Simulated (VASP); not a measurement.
**2H-WSe2 monolayer and its bilayer**

Aim: relax 2H-WSe2 monolayer, place its levels against the vacuum, then find how two sheets stack and bind.

Method: PBE with D3(BJ), no spin polarisation; plane waves and PAW (W, Se), in the first sound run; inputs show where later runs differ, in VASP 6.6.1.

### Step 1. The starting structure

The cell holds 3 atoms: 1 W and 2 Se. Its edges and angles: a = 3.279 Å, b = 3.279 Å, c = 22.000 Å, α = 90.0°, β = 90.0°, γ = 120.0°. Vacuum lies along c.

As a file:

```xyz
3
Lattice="3.2787 0.0000 0.0000 -1.6393 2.8394 0.0000 0.0000 0.0000 22.0000" Properties=species:S:1:pos:R:3
W     0.0000    1.8929   11.0000
Se    1.6393    0.9465    9.3147
Se    1.6393    0.9465   12.6853
```

### Step 2. A second relaxation

The plane waves were chosen for the start cell, so the relaxation is repeated from its end.

Contents of INCAR:

```
SYSTEM = WSe2
PREC = Normal
ENCUT = 350
EDIFF = 1E-06
NELM = 120
ISMEAR = 0
SIGMA = 0.03
LREAL = .FALSE.
ALGO = Normal
GGA = PE
IVDW = 12
NBANDS = 15
LASPH = .TRUE.
LORBIT = 11
LWAVE = .FALSE.
LCHARG = .FALSE.
KPAR = 4
IBRION = 2
NSW = 30
ISIF = 3
EDIFFG = -0.015
POTIM = 0.4
IDIPOL = 3
LDIPOL = .TRUE.
DIPOL = 0.5 0.5 0.5
LATTICE_CONSTRAINTS = .TRUE. .TRUE. .FALSE.
```

Contents of POSCAR:

```
WSe2
1.0
    3.2786754056      0.0000000000      0.0000000000
   -1.6393377028      2.8394161920      0.0000000000
    0.0000000000      0.0000000000     22.0000000000
W Se
1 2
Direct
    0.3333333333      0.6666666667      0.5000000000
    0.6666666667      0.3333333333      0.4233974750
    0.6666666667      0.3333333333      0.5766025250
```

Contents of KPOINTS:

```
Automatic mesh
0
Gamma
12 12 1
0 0 0
```

PAW data sets: W and Se (PBE family, release 64).

On the command line:

```console
> mpirun -np 4 vasp_std
```

What it wrote:

```text
[banner, memory and clock lines left out]
running    4 mpi-ranks, on    1 nodes
 distrk:  each k-point on    1 cores,    4 groups
 distr:  one band on    1 cores,    1 groups

 POSCAR found type information on POSCAR W Se
 POSCAR found :  2 types and       3 ions
 LDA part: xc-table for (Slater+PW92), standard interpolation
 POSCAR, INCAR and KPOINTS ok, starting setup
 FFT: planning ... GRIDC
 FFT: planning ... GRID_SOFT
 FFT: planning ... GRID
 WAVECAR not read
 entering main loop
       N       E                     dE             d eps       ncg     rms          rms(c)
DAV:   1     0.103893133955E+03    0.10389E+03   -0.49745E+03   578   0.644E+02
DAV:   2    -0.117718264231E+02   -0.11566E+03   -0.10796E+03   909   0.148E+02
DAV:   3    -0.225172766251E+02   -0.10745E+02   -0.10670E+02   808   0.554E+01
DAV:   4    -0.226939549578E+02   -0.17668E+00   -0.17604E+00   696   0.862E+00
DAV:   5    -0.226976823104E+02   -0.37274E-02   -0.37263E-02   794   0.111E+00    0.224E+01
DAV:   6    -0.219000493309E+02    0.79763E+00   -0.23400E+00   855   0.107E+01    0.883E+00
DAV:   7    -0.217734421504E+02    0.12661E+00   -0.12714E+00   731   0.830E+00    0.533E+00
DAV:   8    -0.216623586287E+02    0.11108E+00   -0.19359E-01   738   0.370E+00    0.424E-01
DAV:   9    -0.216621275933E+02    0.23104E-03   -0.30767E-02   808   0.113E+00    0.240E-01
DAV:  10    -0.216606155522E+02    0.15120E-02   -0.22533E-03   780   0.327E-01    0.129E-01
DAV:  11    -0.216603647898E+02    0.25076E-03   -0.25835E-04   759   0.107E-01    0.770E-02
DAV:  12    -0.216600375778E+02    0.32721E-03   -0.38723E-04   752   0.986E-02    0.230E-02
DAV:  13    -0.216601810035E+02   -0.14343E-03   -0.96567E-05   661   0.499E-02    0.395E-02
DAV:  14    -0.216605345731E+02   -0.35357E-03   -0.44627E-05   626   0.366E-02    0.105E-02
DAV:  15    -0.216606281553E+02   -0.93582E-04   -0.66577E-06   724   0.175E-02    0.120E-02
DAV:  16    -0.216607278848E+02   -0.99730E-04   -0.66407E-06   703   0.114E-02    0.324E-03
DAV:  17    -0.216607551190E+02   -0.27234E-04   -0.48851E-07   695   0.330E-03    0.197E-03
DAV:  18    -0.216607697863E+02   -0.14667E-04   -0.42540E-07   554   0.249E-03    0.143E-03
DAV:  19    -0.216607724480E+02   -0.26617E-05   -0.59398E-08   642   0.110E-03    0.477E-04
DAV:  20    -0.216607744446E+02   -0.19966E-05   -0.75108E-08   488   0.126E-03    0.262E-04
DAV:  21    -0.216607745785E+02   -0.13393E-06   -0.90763E-09   642   0.662E-04
   1 F= -.22677603E+02 E0= -.22677603E+02  d E =-.226776E+02
 curvature:   0.00 expect dE= 0.000E+00 dE for cont linesearch  0.000E+00
 trial: gam= 0.00000 g(F)=  0.606E-05 g(S)=  0.145E-08 ort = 0.000E+00 (trialstep = 0.100E+01)
 search vector abs. value=  0.606E-05
 reached required accuracy - stopping structural energy minimisation
```

Elapsed: 7 s, on 4 MPI ranks of Intel Xeon 6975P-C (Granite Rapids), shared host; peak memory 0.75 GiB; 26 s of CPU time.

Lines that name or quote the potential files are left out of all logs, and their timing lines are given in words.

Parts of OUTCAR (step 2):

```text
ion  position               nearest neighbor table
   1  0.333  0.667  0.500-   2 2.53   3 2.53   2 2.53   3 2.53   2 2.53   3 2.53
   2  0.667  0.333  0.423-   1 2.53   1 2.53   1 2.53
   3  0.667  0.333  0.577-   1 2.53   1 2.53   1 2.53

  LATTYP: Found a hexagonal cell.
 ALAT       =     3.2786754056
 C/A-ratio  =     6.7100268488

 Subroutine GETGRP returns: Found 12 space group operations
 (whereof 12 operations were pure point group operations)

The static configuration has the point symmetry D_3h.

 Found     19 irreducible k-points:

   k-points           NKPTS =     19   k-points in BZ     NKDIM =     19   number of bands    NBANDS=     15

   dimension x,y,z NGX =    16 NGY =   16 NGZ =  108
   dimension x,y,z NGXF=    32 NGYF=   32 NGZF=  216

   ENCUT  =  350.0 eV  25.72 Ry    5.07 a.u.   5.00  5.00 33.56*2*pi/ulx,y,z

   NELECT =      18.0000    total number of electrons

 k-points in reciprocal lattice and weights: Automatic mesh
   0.00000000  0.00000000  0.00000000       0.007
   0.08333333 -0.00000000  0.00000000       0.042
   0.16666667  0.00000000  0.00000000       0.042
   0.25000000  0.00000000  0.00000000       0.042
   0.33333333  0.00000000  0.00000000       0.042
   0.41666667  0.00000000  0.00000000       0.042
   0.50000000  0.00000000  0.00000000       0.021
   0.08333333  0.08333333  0.00000000       0.042
   0.16666667  0.08333333  0.00000000       0.083
[...]
0.33333333  0.25000000  0.00000000       0.083
   0.33333333  0.33333333  0.00000000       0.014

 dipolmoment           0.000000      0.000000      0.000000 electrons x Angstroem

 average (electrostatic) potential at core
       1 -47.8075       2 -60.3246       3 -60.3246

 E-fermi :  -1.9017

 k-point     1 :       0.0000    0.0000    0.0000
  band No.  band energies     occupation
    ...
      5      -4.3621      2.00000
      6      -4.3392      2.00000
      7      -3.2247      2.00000
      8      -3.2247      2.00000
      9      -2.5215      2.00000
     10       0.9490      0.00000
     11       0.9490      0.00000
     12       1.1003      0.00000
     13       1.1003      0.00000
     14       2.2087      0.00000
    ...

 k-point     2 :       0.0833   -0.0000    0.0000
  band No.  band energies     occupation
    ...
      5      -4.5545      2.00000
      6      -4.2587      2.00000
      7      -3.4044      2.00000
      8      -3.2127      2.00000
      9      -2.5437      2.00000
     10       0.6287      0.00000
     11       0.6976      0.00000
     12       0.9617      0.00000
     13       1.1276      0.00000
     14       2.5143      0.00000
    ...

 k-point     3 :       0.1667    0.0000    0.0000
  band No.  band energies     occupation
    ...
      5      -5.0562      2.00000
      6      -3.9723      2.00000
      7      -3.8248      2.00000
      8      -3.3967      2.00000
      9      -2.6957      2.00000
     10       0.0111      0.00000
     11       0.4895      0.00000
     12       0.6496      0.00000
     13       1.5235      0.00000
     14       2.9591      0.00000
    ...

 Edisp (eV)   -1.01683

  Total       0.00024     0.00024    -0.09753     0.00000     0.00000     0.00000
  in kB       0.00186     0.00186    -0.76292     0.00000     0.00000     0.00000
  external pressure =       -0.25 kB  Pullay stress =        0.00 kB

  energy-cutoff  :      350.00
  volume of cell :      204.81
      direct lattice vectors                 reciprocal lattice vectors
     3.278675406  0.000000000  0.000000000     0.305001220  0.176092537  0.000000000
    -1.639337703  2.839416192  0.000000000     0.000000000  0.352185073  0.000000000
     0.000000000  0.000000000 22.000000000     0.000000000  0.000000000  0.045454545

 POSITION                                       TOTAL-FORCE (eV/Angst)
 -----------------------------------------------------------------------------------
     -0.00000      1.89294     11.00000         0.000000      0.000000      0.000000
      1.63934      0.94647      9.31474        -0.000000     -0.000000      0.008860
      1.63934      0.94647     12.68526         0.000000      0.000000     -0.008860
 -----------------------------------------------------------------------------------
    total drift:                                0.000001     -0.000001      0.000000

  FREE ENERGIE OF THE ION-ELECTRON SYSTEM (eV)
  ---------------------------------------------------
  free  energy   TOTEN  =       -22.6776034843 eV

  energy  without entropy=      -22.6776034843  energy(sigma->0) =      -22.67760348

 reached required accuracy - stopping structural energy minimisation

 vacuum level on the upper side and lower side of the slab         2.824         2.824

 total charge
# of ion       s       p       d       tot
------------------------------------------
    1        0.537   0.624   4.200   5.361
    2        1.475   2.352   0.068   3.895
    3        1.475   2.352   0.068   3.895
--------------------------------------------------
tot          3.487   5.327   4.336  13.150

[... 3 further parts left out ...]
```

CONTCAR:

```
WSe2
   1.00000000000000
     3.2786754056000000    0.0000000000000000    0.0000000000000000
    -1.6393377028000000    2.8394161919999998    0.0000000000000000
     0.0000000000000000    0.0000000000000000   22.0000000000000000
  W               Se
     1     2
Direct
     0.3333333332999970    0.6666666667000030    0.5000000000000000
     0.6666666667000030    0.3333333332999970    0.4233974750000016
     0.6666666667000030    0.3333333332999970    0.5766025249999984
```

This run has no spin polarisation, although W can carry a moment. The gap is read on the k-mesh alone, so it is an upper bound where the band edges lie off the mesh. The data set W keeps the semicore shell frozen, which is cheaper and a little less accurate. The run keeps the 12 symmetry operations of its start, so it cannot find a distortion of lower symmetry.

Little changed from the start: no atom moved by 0.005 Å and no cell edge by 0.1 %.

This step gave:

```
electronic cycles              : 21
electrons                      : 18
free energy (TOTEN)            : -22.68 eV
Fermi energy                   : -1.902 eV
metallic                       : no
dipole moment                  : 0, 0, 0 e·Å
gap on the k-mesh              : 1.645 eV
least direct gap on the k-mesh : 1.682 eV
```

The start already met the threshold, so nothing moved.

(Part 1 of 5 ends here.)

[Lines on the potential files, build, host, timing and source positions are cut from VASP's logs without a mark.]

[Logs are printed without paths, hosts, clocks, repeated set-up lines and the standing remarks that a program may print on its own settings, such as how far it seeks lower states.]

[Hosts, paths, dates, database ids (printed as entryN), source tags and the programs' standing remarks are cut or masked in the printed files.]

[Runs that stopped without an error message from VASP are left out.]

[In band tables of VASP the shares of atoms and orbitals are scaled to a sum of 1 inside the atoms' spheres.]
